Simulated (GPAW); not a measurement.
**TiO in GPAW: convergence with plane-wave cutoff (eV)**

TiO:

```xyz
2
Lattice="3.0094 0.0000 0.0000 -1.5047 2.6062 0.0000 0.0000 0.0000 2.9371" Properties=species:S:1:pos:R:3 pbc="T T T"
Ti    0.0000    0.0000    0.0000
O     1.5047    0.8687    1.4685
```

The cell comes from a database or a generator and needn't be the stable form of this composition.

```yaml
Program: GPAW 26.7.0
Task: convergence study
Functional: PBE
Potentials_or_basis: GPAW PAW data sets (gpaw-data 1.2.1)
Cutoff: 300 eV
Basis: pw
k_mesh: 8 × 8 × 7
Occupations: fermi-dirac, width 0.05 eV
Spin: no spin polarisation
```

These are the settings of the first run; the series varies plane-wave cutoff (eV), with any setting tied to it.

Hardware: 1 thread of Arm Neoverse V2 (shared host).

Q: The values tried are 300, 350, 400, 500, 600, 700, 800, 1000, 1200, loosest first. From which on does the energy stay within 1 meV/atom of the tightest run that finished?

A: From 1000 on.

```csv
plane-wave cutoff (eV),"energy less the tightest run, at zero smearing (meV/atom)",pressure (GPa),SCF cycles,CPU time (s),peak memory (GiB)
300,3696.84,-150.98,10,5.8,0.12
350,1899.72,-106.66,10,6.1,0.13
400,955.65,-74.07,10,6.6,0.13
500,244.78,-40.90,10,7.8,0.14
600,64.17,-30.38,10,13,0.14
700,16.53,-27.08,10,13,0.15
800,4.24,-26.01,10,13,0.16
1000,0.52,-25.66,10,24,0.18
1200,0.00,-25.63,10,25,0.19
```

Against the tightest run, the pressure stays within 0.1 GPa from 1000 on. The tightest run that finished is the yardstick and may itself not be fully converged.

Caveat, for the tightest run too: so large a pressure means that the cell lies far from this level's equilibrium, or that cutoff or potentials fall short.
